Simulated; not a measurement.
EuGa4 (BaAl4-type structure)

Computed with an electronic-structure code (plane waves, PAW, 420 eV cutoff): PBE+U (U_eff = 6 eV on Eu 4f), scalar-relativistic, collinear spin, Γ-centred 8×8×8 mesh, 0.05 eV Gaussian smearing; PAW files: the program's generated set soft_2.

```xyz
5
Lattice="-2.2204 2.2204 5.3892 2.2204 -2.2204 5.3892 2.2204 2.2204 -5.3892" Properties=species:S:1:pos:R:3 pbc="T T T"
Eu    0.0000    0.0000    0.0000
Ga    0.0000    2.2204    2.6946
Ga    2.2204    0.0000    2.6946
Ga    0.0000    0.0000    4.1305
Ga    0.0000    0.0000    6.6478
```

The start was a prototype's sites filled with these elements; the Crystallography Open Database holds the compound in this structure.

Magnetic state: ferromagnetic, site spin moments Eu 6.95 μB.

Problem. Which orbitals carry the states at the Fermi level, and how many states are there?

Solution. Within 0.1 eV of it: Ga 4p 66 %, Eu 5d 18 %, Ga 4s 13 % (shares among the projected shells). The density of states at the Fermi level is about 0.89 states/eV per cell, averaged over 0.3 eV.

Density of states (tetrahedra, averaged over 0.4 eV; states/eV per cell of 5 atoms; energy in eV from the Fermi level; projections on Löwdin-orthogonalised atomic orbitals, summed over sites):

| E | total | Ga 4p | Eu 4f up | Ga 4s | Eu 5d up | Eu 5d down |
| --- | --- | --- | --- | --- | --- | --- |
| -6.45 | 0.7 | 0.3 | 0.0 | 0.4 | 0.0 | 0.0 |
| -6.05 | 1.0 | 0.4 | 0.0 | 0.5 | 0.0 | 0.0 |
| -5.65 | 1.8 | 0.8 | 0.0 | 0.8 | 0.1 | 0.1 |
| -5.25 | 1.6 | 0.7 | 0.0 | 0.7 | 0.0 | 0.0 |
| -4.85 | 1.1 | 0.5 | 0.0 | 0.5 | 0.0 | 0.0 |
| -4.45 | 0.8 | 0.4 | 0.0 | 0.4 | 0.0 | 0.0 |
| -4.05 | 1.2 | 0.6 | 0.0 | 0.5 | 0.0 | 0.0 |
| -3.65 | 1.2 | 0.7 | 0.0 | 0.4 | 0.0 | 0.0 |
| -3.25 | 1.4 | 0.9 | 0.1 | 0.2 | 0.0 | 0.0 |
| -2.85 | 1.9 | 1.2 | 0.3 | 0.2 | 0.1 | 0.0 |
| -2.45 | 17.0 | 1.7 | 14.9 | 0.2 | 0.1 | 0.1 |
| -2.05 | 4.6 | 2.2 | 1.7 | 0.2 | 0.2 | 0.2 |
| -1.65 | 2.7 | 1.9 | 0.2 | 0.2 | 0.2 | 0.2 |
| -1.25 | 2.2 | 1.5 | 0.1 | 0.2 | 0.2 | 0.2 |
| -0.85 | 1.9 | 1.3 | 0.0 | 0.2 | 0.2 | 0.1 |
| -0.45 | 1.6 | 1.1 | 0.0 | 0.2 | 0.2 | 0.1 |
| -0.05 | 1.0 | 0.6 | 0.0 | 0.1 | 0.1 | 0.1 |
| 0.35 | 1.5 | 0.8 | 0.0 | 0.3 | 0.2 | 0.1 |
| 0.75 | 2.3 | 0.9 | 0.0 | 0.6 | 0.4 | 0.2 |
| 1.15 | 2.8 | 1.1 | 0.0 | 0.7 | 0.4 | 0.3 |
| 1.55 | 2.6 | 1.0 | 0.0 | 0.6 | 0.5 | 0.3 |
| 1.95 | 2.9 | 1.1 | 0.0 | 0.5 | 0.6 | 0.4 |
| 2.35 | 2.7 | 1.1 | 0.0 | 0.4 | 0.6 | 0.5 |
| 2.75 | 2.9 | 1.1 | 0.0 | 0.4 | 0.6 | 0.5 |
| 3.15 | 3.4 | 1.3 | 0.0 | 0.5 | 0.8 | 0.5 |
| 3.55 | 3.6 | 1.3 | 0.0 | 0.5 | 0.9 | 0.5 |
| 3.95 | 3.9 | 1.3 | 0.0 | 0.4 | 1.2 | 0.6 |

Scalar-relativistic only: spin–orbit splittings of the heavy atoms' levels are missing. The run wasn't fully tested for a lower electronic state. Site moments are of spin, integrated over atomic spheres. Only parallel moments were tried, so the real magnetic order may be another.

Timing: the run behind this (5 atoms in its input, 2 SCF iterations) took 55 s on 4 threads of Arm Neoverse V2, with a peak memory of 1.8 GiB. Command: `dft run input.yaml --threads 4 --pin off --max-ram 7168MiB --backend cpu --events-out ev --progress --plain --runs-dir out`. The host was shared with other jobs. The program was a development build.
